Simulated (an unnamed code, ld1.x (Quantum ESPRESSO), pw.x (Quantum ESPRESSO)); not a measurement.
**From atom to crystal: RRKJ potential for Ir**

| Quantity | Value |
| --- | --- |
| Element | iridium |
| Generator | ld1.x (Quantum ESPRESSO) 7.5 |
| Type | norm-conserving RRKJ (Kleinman–Bylander form) |
| Functional | PBE |
| Relativity | scalar-relativistic |
| Frozen core | [Xe] 4f14 |
| Valence charge | 9 |
| Reference configuration | 5d7 6s2 6p0 |
| Partial waves | 6p (bound, empty): rc 3.85 bohr; 5d (bound): rc 2.25 bohr; 5f channel at -0.15 Ry: rc 3.65 bohr; 6s (bound): rc 1.80 bohr |
| Local potential | the s channel |
| Core correction | Bessel-smoothed model core, default radius (core density twice the valence density) |

Atomic tests: cutoffs needed: 35 Ry and 70 Ry (the cutoffs (Ry, on a coarse ladder) from which the occupation-weighted sum of valence levels, in a spherical-Bessel basis at the reference potential, stays within 10 and 1 mRy of its value at 400 Ry); ghost test: no extra level below or beside the all-electron valence levels (p, d, f, s tested) (spherical-Bessel basis up to 400 Ry, 20 bohr box); largest excitation error: -172 meV (all-electron minus pseudo) for 5d6 6s0 6p0, out of 7 test configurations.

Crystal test: sc Ir in pw.x 7.5, no spin, 13³ k-points, Fermi–Dirac smearing 0.01 Ry, cutoffs 85/340 Ry. The reference is all-electron LAPW (unnamed code) with the same functional, mesh and smearing; V0 and B0 come from Birch–Murnaghan fits to the pressures at five volumes. Errors are pseudo minus all-electron; Δ is the rms difference of the E(V) curves that follow from these fits, minima aligned, over ±6 % about the mean V0. Mesh and smearing are coarse, so the numbers serve the comparison and aren't converged zero-temperature values; the lattice is a test structure that the element need not adopt.

All-electron: a0 = 2.573 Å (V0 = 17.04 Å³/atom), B0 = 242.7 GPa.

Q: How far does the potential miss the all-electron equation of state?

A: mean pressure error (GPa): -5.63; a0 (Å): 2.553; a0 error (%): -0.80; B0 error (%): -4.8; Δ (meV/atom): 21.6. The largest radius (3.85 bohr) exceeds half the bond length (2.43 bohr), so the spheres overlap, which is one possible source of error among others. This is a poor potential for the solid. The logarithmic derivative shows an extra or strongly shifted pseudo pole above the reference energy (s near 1.42 Ry).

| V (Å³/atom) | P all-electron (GPa) | P pseudo (GPa) |
| --- | --- | --- |
| 16.105 | 15.75 | 8.03 |
| 16.529 | 7.96 | 1.48 |
| 16.953 | 1.24 | -4.21 |
| 17.377 | -4.54 | -9.14 |
| 17.801 | -9.51 | -13.41 |

Q: At the middle volume, how do free energy and pressure move when the wave cutoff is lowered (ecutrho kept at four times it)?

A:

```
cutoff (Ry)  shift of F (meV/atom)  shift of P (GPa)
         38                  +32.3             -0.45
         51                  +14.1             +0.06
         68                   +3.4             -0.25
```

The run at the middle volume (84 k-points, 6 iterations) took about 13 s on one core of a shared host (Neoverse-V1, 64 threads, 503 GiB, load 11).
